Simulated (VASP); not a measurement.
**ZnF2: single point with PBE**

Sheet: ZnF2, a sheet with vacuum.

```
Zn F
1.0
     4.03925    0.25498    0.00000
    -0.84185    3.95877    0.00000
     0.00000    0.00000   23.80000
Zn F
1 2
Direct
  0.50000 0.50000 0.29412
  0.21332 0.78668 0.29412
  0.78668 0.21332 0.29412
```

The cell was built by a generator and needn't be a form met in nature.

```
Program                : VASP 6.6.1
Task                   : single point
Functional             : PBE
Potentials or basis    : VASP PAW PBE potentials, release 64 (Zn, F)
Cutoff                 : 520 eV
k mesh                 : 6 × 6 × 1
Occupations            : gaussian, width 0.02 eV
Spin                   : no spin polarisation
Dipole correction      : yes
Further INCAR settings : ALGO = Normal; EDIFF = 1e-06; NBANDS = 20
```

```json
{
 "Largest force": "0.255 eV/Å",
 "Band gap on the k mesh": "3.87 eV, indirect (least direct gap 4.29 eV)"
}
```

Forces in eV/Å, atoms in the order of the input:
```
Zn   0.000  0.000  0.000
F   -0.203  0.154  0.000
F    0.203 -0.154  0.000
```

Levels at points of the mesh, in eV from the valence-band top:
```
           k point  band 9  band 10  band 11  band 12  band 13  band 14  band 15  band 16  band 17  band 18
(0.00, 0.00, 0.00)   -1.90    -1.59    -1.26    -0.57    -0.42     3.87     6.23     7.07     7.49     7.53
(0.50, 0.00, 0.00)   -1.95    -1.42    -1.41    -0.91    -0.59     5.67     7.20     7.73     9.09     9.38
(0.50, 0.50, 0.00)   -2.43    -1.74    -1.31    -0.85     0.00     6.33     7.56     9.40     9.84    10.71
```

It took 88 s on 1 thread of AMD EPYC 9R14 (Zen 4) (shared host), peak memory 0.4 GiB.

A hybrid or GW would open this gap; PBE tends to underestimate it.
